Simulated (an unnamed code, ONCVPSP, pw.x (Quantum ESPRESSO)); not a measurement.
Equation-of-state test of one ONCV potential (Pt)

Pt, optimised norm-conserving Vanderbilt (ONCV), made with ONCVPSP 4.0.1.1 (patched build) (PBE, scalar-relativistic). Core [Kr] 4d10 4f14, reference 5s2 5p6 5d9 6s1. Waves: 5s+6s: rc 1.75 bohr, ncon 4, nbas 7, qcut 7.9 1/bohr, 2 projectors; 5p: rc 1.60 bohr, ncon 3, nbas 7, qcut 7.3 1/bohr, 3 projectors, debl 3.2 Ha; 5d: rc 1.35 bohr, ncon 4, nbas 8, qcut 6.7 1/bohr, 2 projectors, debl 1.6 Ha. Local part: polynomial inside 1.20 bohr (lpopt 5, dvloc0 0 Ha). Core correction: Teter function fitted to the true core (icmod 2), fcfact 0.25.

Atomic tests: cutoffs needed: 20 Ha and 24 Ha (the cutoffs (Ha) at which the residual kinetic energy of the hardest occupied pseudo-wave falls to 1 and 0.1 mHa per electron); ghost test: no bound ghost flagged; no localised positive-energy state flagged; largest excitation error: -11 meV (all-electron minus pseudo) for 5s2 5p6 5d7 6s0, out of 4 test configurations.

Crystal test: fcc Pt in pw.x 7.5, no spin, 14³ k-points, Fermi–Dirac smearing 0.01 Ry, cutoffs 60/240 Ry. The lattice is a test structure that the element need not adopt, and mesh and smearing are coarse.

pw.x input:

```
&control
  calculation='scf', prefix='x', pseudo_dir='./', outdir='./tmp', tstress=.true., disk_io='none'
/
&system
  ibrav=0, nat=1, ntyp=1, ecutwfc=60, ecutrho=240, nbnd=17,
  occupations='smearing', smearing='fd', degauss=0.01
/
&electrons
  conv_thr=1e-09, mixing_beta=0.4, electron_maxstep=70
/
ATOMIC_SPECIES
Pt 1.0 Pt.UPF
CELL_PARAMETERS angstrom
  0.00000000 1.98488607 1.98488607
  1.98488607 0.00000000 1.98488607
  1.98488607 1.98488607 0.00000000
ATOMIC_POSITIONS crystal
Pt 0.0000 0.0000 0.0000
K_POINTS automatic
14 14 14 0 0 0
```

```bash
pw.x < Pt.scf.in > Pt.scf.out
```

How does the run end?

It converges; the pressure is -1.80 GPa against 0.53 GPa from all-electron LAPW.  The log shows:

```
     charge density cutoff     =     240.0000  Ry
     scf convergence threshold =      1.0E-09
     Exchange-correlation= PBE
     number of k points=   104  Fermi-Dirac smearing, width (Ry)=  0.0100
     iteration #  1     ecut=    60.00 Ry     beta= 0.40
     total energy              =    -261.92788592 Ry
     estimated scf accuracy    <       0.08161199 Ry
     iteration #  2     ecut=    60.00 Ry     beta= 0.40
     total energy              =    -261.93966671 Ry
     estimated scf accuracy    <       0.00273066 Ry
     iteration #  3     ecut=    60.00 Ry     beta= 0.40
     total energy              =    -261.93969943 Ry
     estimated scf accuracy    <       0.00064922 Ry
     iteration #  4     ecut=    60.00 Ry     beta= 0.40
     total energy              =    -261.93974152 Ry
     estimated scf accuracy    <       0.00001016 Ry
     iteration #  5     ecut=    60.00 Ry     beta= 0.40
     total energy              =    -261.93974476 Ry
     estimated scf accuracy    <       0.00000149 Ry
     iteration #  6     ecut=    60.00 Ry     beta= 0.40
     total energy              =    -261.93974486 Ry
     estimated scf accuracy    <       0.00000001 Ry
     iteration #  7     ecut=    60.00 Ry     beta= 0.40
     total energy              =    -261.93974486 Ry
     estimated scf accuracy    <          4.9E-09 Ry
     iteration #  8     ecut=    60.00 Ry     beta= 0.40
     the Fermi energy is    22.3103 ev
!    total energy              =    -261.93974486 Ry
     estimated scf accuracy    <          2.4E-12 Ry
     smearing contrib. (-TS)   =      -0.00679701 Ry
     The total energy is F=E-TS. E is the sum of the following terms:
     one-electron contribution =     -57.46272341 Ry
     hartree contribution      =      40.35986528 Ry
     xc contribution           =     -46.81110062 Ry
     ewald contribution        =    -198.01898911 Ry
     convergence has been achieved in   8 iterations
          total   stress  (Ry/bohr**3)                   (kbar)     P=      -17.97
     Message from routine punch:
     Nothing written, as per user request (disk_io='none')
```

Run time: one of the runs behind this, made with ONCVPSP, took 6.6 s of wall time on one thread of AMD EPYC 7R43. Launch command: `oncvpsp.x < Pt.dat > Pt.out`. The machine was shared with other jobs, which can slow a run.
